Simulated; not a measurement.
Theory: DFT PBE, scalar-relativistic, plane waves, PAW. All cells share a 420 eV cutoff and Γ-centred k meshes spaced at most about 0.3 Å⁻¹ (about 0.25 or finer for metals, 2π included). No spin polarisation in the final relaxations.

Each of these unrelaxed guesses is relaxed in cell and atoms within its symmetry. A guess keeps its type if space group and coordination stay and the shape of the cell changes little (axis ratios within about 15 %, angles within 6°); the volume may change.

1. BaZnF2

```
CELL_PARAMETERS angstrom
4.18182 0.00000 0.00000
0.00000 4.18182 0.00000
0.00000 0.00000 3.68377
ATOMIC_POSITIONS crystal
Ba 0.50000 0.50000 0.50000
Zn 0.00000 0.00000 0.00000
F 0.50000 0.00000 0.00000
F 0.00000 0.50000 0.00000
```

2. AlB3P4

```
CELL_PARAMETERS angstrom
3.47713 0.00000 0.00000
0.00000 3.47713 0.00000
0.00000 0.00000 9.83481
ATOMIC_POSITIONS crystal
Al 0.50000 0.50000 0.50000
B 0.00000 0.00000 0.75000
B 0.50000 0.50000 0.00000
B 0.00000 0.00000 0.25000
P 0.50000 0.00000 0.87500
P 0.00000 0.50000 0.12500
P 0.50000 0.00000 0.37500
P 0.00000 0.50000 0.62500
```

3. B3Rh

```
CELL_PARAMETERS angstrom
2.40904 0.00000 0.00000
-1.20452 2.08629 0.00000
0.00000 0.00000 7.60660
ATOMIC_POSITIONS crystal
B 0.66667 0.33333 0.00000
B 0.33333 0.66667 0.76054
B 0.33333 0.66667 0.23946
Rh 0.66667 0.33333 0.50000
```

4. HfBF

```
CELL_PARAMETERS angstrom
3.51645 0.00000 0.00000
0.00000 3.51645 0.00000
0.00000 0.00000 6.67126
ATOMIC_POSITIONS crystal
Hf 0.50000 0.50000 0.00000
Hf 0.00000 0.00000 0.00000
B 0.50000 0.00000 0.24809
B 0.00000 0.50000 0.75191
F 0.00000 0.50000 0.34745
F 0.50000 0.00000 0.65255
```

**Question.** Which guesses survive the relaxation?

**Answer.** Guesses 1 and 2 keep their type.

| guess | kept | start group | end group | V start (Å³/atom) | V end | b/a and c/a, end over start | nearest neighbours start | nearest neighbours end |
| --- | --- | --- | --- | --- | --- | --- | --- | --- |
| 1 | yes | P4/mmm | P4/mmm | 16.1 | 19.8 | 1.00, 0.88 | Ba 8, F 2, Zn 4 | Ba 8, F 2, Zn 4 |
| 2 | yes | P-4m2 | P-4m2 | 14.9 | 13.8 | 1.00, 1.04 | Al 4, B 4, P 4 | Al 4, B 4, P 4 |
| 3 | no | P-6m2 | P-6m2 | 9.6 | 8.4 | 1.00, 0.50 | B 12, Rh 12 | B 1/6, Rh 8 |
| 4 | no | P4/nmm | P4/nmm | 13.7 | 13.9 | 1.00, 0.50 | B 9, F 9, Hf 8 | B 1, F 1, Hf 8 |

Neighbours count within 15 % of an atom's shortest distance; end groups are read at 0.02 Å (0.05 Å in metals).

Spin–orbit coupling, which can matter for Hf, is left out. Cells relaxed within their symmetry can be saddle points.

In counts of neighbours, a slash parts the counts of unlike sites.

Run times: 4 of the runs behind this (PBE cell relaxation; inputs of 4 to 8 atoms) took 46 s to 1.8 min of wall time each, on one thread of various Arm Neoverse and Intel Xeon processors. Launch command: `dft run input.yaml --threads 1 --pin off --max-ram 2560MiB --backend cpu --events-out ev --progress --plain --runs-dir out`. The hosts were shared, so the times are rough. The program was a development build.
